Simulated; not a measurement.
Theory: DFT PBE, scalar-relativistic, plane waves, PAW. Settings: cutoff 420 eV, Γ-centred meshes spaced at most about 0.3 Å⁻¹, and about 0.25 Å⁻¹ or finer for metals (2π included), Gaussian smearing. No spin polarisation.

Each guess is relaxed in cell and atoms at zero pressure, on a coarse mesh first where it starts far from rest and then on a converged one. The steps can't lower the symmetry of the start, but it can rise. Energies are static (0 K, no zero-point motion).

Two unrelaxed guesses for SiB4W:

Guess 1.

```yaml
crystal:
  lattice:
    - [4.24929, 0.00000, 0.00000]
    - [-2.12465, 3.68000, 0.00000]
    - [0.00000, 0.00000, 4.24659]
  atoms:
    - { symbol: Si, position: [0.00000, 0.00000, 0.00000] }
    - { symbol: B, position: [0.33333, 0.66667, 0.35695] }
    - { symbol: B, position: [0.33333, 0.66667, 0.64305] }
    - { symbol: B, position: [0.66667, 0.33333, 0.64305] }
    - { symbol: B, position: [0.66667, 0.33333, 0.35695] }
    - { symbol: W, position: [0.00000, 0.00000, 0.50000] }
```

Guess 2.

```yaml
crystal:
  lattice:
    - [3.32669, 0.00000, 0.00000]
    - [0.00000, 3.32669, 0.00000]
    - [0.00000, 0.00000, 4.78746]
  atoms:
    - { symbol: Si, position: [0.50000, 0.50000, 0.50000] }
    - { symbol: B, position: [0.50000, 0.00000, 0.73275] }
    - { symbol: B, position: [0.00000, 0.50000, 0.26725] }
    - { symbol: B, position: [0.50000, 0.00000, 0.26725] }
    - { symbol: B, position: [0.00000, 0.50000, 0.73275] }
    - { symbol: W, position: [0.00000, 0.00000, 0.00000] }
```

Task: Which guess leads to the lower structure, and by how much?

Result: Guess 2 ends lower, by 0.62 eV/atom. Guess 1: P6/mmm at 11.1 Å³/atom → P6/mmm at 9.8 Å³/atom; Guess 2: P4/mmm at 8.8 Å³/atom → P4/mmm at 9.5 Å³/atom. Counting B or Si atoms around W (for each partner element, those within 1.25 times its shortest distance or 1.15 times the sum of covalent radii, where it is the nearest in units of that sum or under 1.3; a plus sign parts groups by distance over the sum of covalent radii), the end of guess 1 has W 2+12 and the end of guess 2 has W 8. The end of guess 1 holds B–B pairs (shortest 1.78 Å); in the end of guess 2 the shortest B–B distance is 2.07 Å, near bonding range too. End of guess 1. Conventional cell: a = 3.835 Å, c = 4.602 Å. Si has 2 W at 2.30 Å and 12 B at 2.63 Å; B is surrounded by 1 B at 1.78 Å, 3 B at 2.21 Å, 3 W at 2.39 Å and 3 Si at 2.63 Å; W is surrounded by 2 Si at 2.30 Å and 12 B at 2.39 Å. End of guess 2. Conventional cell: a = 2.926 Å, c = 6.641 Å. Around Si lie 8 B at 2.16 Å; B has 4 B at 2.07 Å, 2 Si at 2.16 Å and 2 W at 2.27 Å; around W lie 8 B at 2.27 Å and 4 W at 2.93 Å.

Ends held by symmetry can be saddle points. Neither end is the lowest form computed: that has space group P6/mmm (No. 191) and lies 173 meV/atom below the better end. Even the lowest of the cells shown lies +0.39 eV/atom against the elements. These runs have no spin–orbit coupling, which can matter for W.

Some candidate types were left out of the draw beforehand, so a known form may be missing.
